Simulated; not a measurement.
All numbers below come from an electronic-structure code, DFT PBE, scalar-relativistic, plane waves, PAW. Settings: cutoff 420 eV, Γ-centred meshes spaced at most about 0.3 Å⁻¹ (2π included), Gaussian smearing. No spin polarisation.

All energies are static (0 K, no zero-point motion).

Question: Order these relaxed structures of YSc₃O₆ by energy, lowest first, with the energy over the lowest of them.
A.

Space group R3:H (No. 146). a = 5.473 Å, b = 5.473 Å, c = 14.475 Å, α = 90.00°, β = 90.00°, γ = 120.00°
```tsv
atom	site	symmetry	x	y	z
Y	3a	3.	0.3333	0.6667	0.3028
Sc	3a	3.	0.3333	0.6667	0.0236
Sc	3a	3.	0.0000	0.0000	0.1451
Sc	3a	3.	0.6667	0.3333	0.1865
O	9b	1	0.3034	0.2732	0.2501
O	9b	1	0.9762	0.3407	0.0862
```

B.

Space group Cm (No. 8). a = 6.412 Å, b = 3.287 Å, c = 11.465 Å, α = 90.00°, β = 95.31°, γ = 90.00°
```
atom  site  symmetry       x       y       z
   Y    2a         m  0.1498  0.5000  0.1199
  Sc    2a         m  0.1348  0.5000  0.6247
  Sc    2a         m  0.3576  0.0000  0.8607
  Sc    2a         m  0.3683  0.0000  0.3757
   O    2a         m  0.1636  0.5000  0.8207
   O    2a         m  0.1775  0.5000  0.3357
   O    2a         m  0.3305  0.0000  0.6755
   O    2a         m  0.3439  0.0000  0.1862
   O    2a         m  0.4772  0.5000  0.9937
   O    2a         m  0.0024  0.0000  0.5072
```

Answer: A (0 meV/atom), B (91 meV/atom). Counting O atoms around Sc and Y (those within 1.25 times the shortest such distance or 1.15 times the sum of covalent radii; a plus sign parts nearer from farther groups; a slash parts the counts of unlike sites): A has Y 6, Sc 6; B has Y 3+4, Sc 4+2/6. Origin: A, invented; B, invented, then shaken at random and relaxed again.

Cells relaxed within their symmetry can be saddle points. Some structure types and database cells were kept out of the candidates from the start, so a known form may be missing.
